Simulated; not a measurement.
input.yaml

```yaml
crystal:
  lattice:
    - [4.0561908348, 0.0, 0.0]
    - [-2.0280954174, 3.5127643055, 0.0]
    - [0.0, 0.0, 5.2535917252]
  atoms:
    - { symbol: Se, position: [0.2543546525, 1.0, 0.3333333333] }
    - { symbol: Se, position: [1.0, 0.2543546525, 0.6666666667] }
    - { symbol: Se, position: [0.7456453475, 0.7456453475, 1.0] }
hamiltonian:
  xc: lda
  pseudopotentials:
    kind: paw
    paw:
      Se: "pseudopotentials/Se.paw"
basis:
  ecutwfc: 420
  fft_grid_basis: typed
kpoints:
  mp_grid: { grid: [9, 9, 6], shift: [0, 0, 0] }
magnetization:
  spin_polarized: false
scf:
  occupations: { method: fermi_dirac, width: 0.05 }
output:
  stress: true
```

and its output:

```
Warning: the record states the generating functional pbe (its physics header spells it `PBE`), which answers neither for hamiltonian.xc's functional nor for the lda family's — results may be inconsistent (PPs are generated against a specific XC)
Engine: dft, x86_64-unknown-linux-gnu
Pseudopotentials: kind: paw
Pseudopotential: Se, paw, valence charge 16, recommended cutoff 420 eV (normal) 
Functional definition: SPW92
  exchange = slater_x
  correlation = pw_c
Crystal: 3 atoms, lattice volume = 74.855 Å³
Basis set: ecut = 420 eV, 1433 PW (Γ)
Bands: 28, of which v1, the nominal top of the filled ones, is band 24 counted from 1 (23 counted from 0)
Symmetry: 6 space group operations
Space group: P3121 (ITA 152), of the structure as read, at distance tolerance 4.2e-5 Å
k-points: 62 of 486 (time reversal used)
Non-local potential: Se, projectors of the file, l = 0: 2, l = 1: 2, l = 2: 3, l = 3: 1
PAW form: soft (Blöchl's): semilocal exchange-correlation on the pseudo side does not see the compensation charge
PAW frozen core: Se, regenerated for the run's functional, and the local potential with it (the file was generated under x = pbe(κ = 0.804, μ = 0.2195149727645171), c = pbe(β = 0.06672455060314922))
PAW one-centre angular grid: Se, 590 points (default); XC on 64 Gauss nodes
Initial density: superposition of atomic densities (neutral atoms: chi_scale 0, normalization atom), corrected by the library's trained network
Initial wavefunctions: pseudopotential atomic-orbital guess
Functional: x = slater, c = lda
SCF iter   1: F=—  HF=-16149.688466 eV  |F-HF|=—  |Δ(HF+E_count)|=         —  Δρ=5.26e-3  dr2=9.58e-3  ethr=1.77e-3  ⟨swp⟩=5.9  Hψ=7118  notcnv=0
SCF iter   2: F=—  HF=-16149.686017 eV  |F-HF|=—  |Δ(HF+E_count)|=   2.45e-3  Δρ=2.87e-3  dr2=3.16e-3  ethr=2.00e-5  ⟨swp⟩=1.2  Hψ=2281  notcnv=0
SCF iter   3: F=—  HF=-16149.685315 eV  |F-HF|=—  |Δ(HF+E_count)|=   7.01e-4  Δρ=2.37e-4  dr2=4.33e-5  ethr=6.58e-6  ⟨swp⟩=2.0  Hψ=2294  notcnv=0
SCF iter   4: F=—  HF=-16149.685309 eV  |F-HF|=—  |Δ(HF+E_count)|=   6.63e-6  Δρ=1.20e-4  dr2=1.03e-5  ethr=9.02e-8  ⟨swp⟩=2.0  Hψ=3224  notcnv=0
SCF iter   5: F=—  HF=-16149.685311 eV  |F-HF|=—  |Δ(HF+E_count)|=   2.03e-6  Δρ=3.27e-5  dr2=1.06e-6  ethr=2.14e-8  ⟨swp⟩=2.8  Hψ=3225  notcnv=0
SCF iter   6: F=-16149.685311 eV  HF=-16149.685311 eV  |F-HF|=1.85e-8  |Δ(HF+E_count)|=   3.24e-7  Δρ=6.96e-6  dr2=4.67e-8  ethr=2.08e-10  ⟨swp⟩=3.0  Hψ=6772  notcnv=0
SCF 1 converged in 6 iterations: F = -16149.685311 eV  dr2 = 4.67e-8
SCF converged after 6 iterations
Free energy (F): -16149.685311 eV
Harris-Foulkes:  -16149.685311 eV  (|F-HF|=1.85e-8)
Internal energy: -16149.684958 eV  (E = F + TS)
E sigma→0 (E₀):  -16149.685135 eV
Entropy (-TS):   -0.000353 eV (-0.118 meV/atom)
Fermi energy:    7.934885 eV
--- Per-component energies (eV) ---
  E_band       = -1191.722620
  E_kinetic    = 350.691718
  E_local      = -7221.396271  (includes V_loc(G=0)·N_el)
  E_nonlocal   = -1762.938121
  E_hartree    = 3549.418509
  E_xc         = -308.201708
  E_vxc        = -292.032984  (∫ρ·V_xc dr)
  E_paw        = -5483.378471  (= ΣΔE_a)
  E_vpaw       = 635.109938  (= ΣTr[D̂ρ^β])
  E_aug_tail   = -0.001806  (compensation charges beyond the density's cutoff)
  E_ewald      = -5280.530895
  E_core_change = 6.652087  (= ΣΔE_core)
  E_smearing   = -0.000353  (= −TS)
  E_closure    = 0.000000  (closes the sum)
  Σ components = -16149.685311   (vs F -16149.685311, Δ=0.00e0)
--- Stress (GPa, compression-positive) ---
       -4.148630       0.000000      -0.000000
        0.000000      -4.148630       0.000000
       -0.000000       0.000000      -6.345909
  P = ⅓ Tr σ = -4.8811 GPa (-48.811 kbar)
```

Time and hardware: the run behind this (3 atoms in its input) took 11 s of wall time on one thread (processor not recorded). The program was a development build.
